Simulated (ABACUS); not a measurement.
Here is an ABACUS 3.10.1 calculation.

File INPUT:

```
INPUT_PARAMETERS
suffix              HfC
calculation         scf
basis_type          pw
pseudo_dir          ./
symmetry            1
dft_functional      pbe
ecutwfc             82
pseudo_rcut         7
nspin               1
nbands              12
ks_solver           dav
smearing_method     fd
smearing_sigma      0.00367493
scf_thr             1e-08
scf_nmax            100
mixing_type         broyden
mixing_beta         0.7
cal_force           1
cal_stress          1
kpar                4
```

File STRU:

```
ATOMIC_SPECIES
Hf 178.4900 Hf.upf
C 12.0110 C.upf

LATTICE_CONSTANT
1.8897261246

LATTICE_VECTORS
-1.3966732300 2.4971805100 1.8473367300
1.3966732300 -2.4971805100 1.8473367300
1.3966732300 2.4971805100 -1.8473367300

ATOMIC_POSITIONS
Direct

Hf
0.0
1
0.9847118300 0.9847118300 0.0000000000 1 1 1

C
0.0
1
0.6794548300 0.1794548300 0.5000000000 1 1 1
```

File KPT:

```
K_POINTS
0
Gamma
12 12 12 0 0 0
```

Potentials or basis: PseudoDojo NC SR 0.4.1 PBE standard, plane waves.

Launch:

```bash
$ OMP_NUM_THREADS=1 mpirun -np 4 abacus > log
```

Q: What does it give for the band gap on the k mesh?

A: 0.41 eV, indirect (least direct gap 0.88 eV).

Q: What does it give for the largest force?

A: 11.413 eV/Å.

Q: What does it give for the pressure?

A: 66.6 GPa.

Stress tensor (GPa, compression positive):
```
166.56   0.00   0.00
  0.00 -23.27   0.00
  0.00   0.00  56.60
```

Caveat: the pressure on the cell as given is tens of GPa; spin-orbit coupling is left out, which moves the levels of the heavy elements; forces of over 1 eV/Å show positions far from the minimum, so gaps and moduli don't describe the material at rest. PBE gaps usually lie below the measured ones, often by a third to a half.

Time and hardware: the PBE single point behind this (2 atoms in its input) took 28 s on 4 MPI ranks of Intel Xeon 6975P-C (Granite Rapids). The host was shared, so the time is rough.
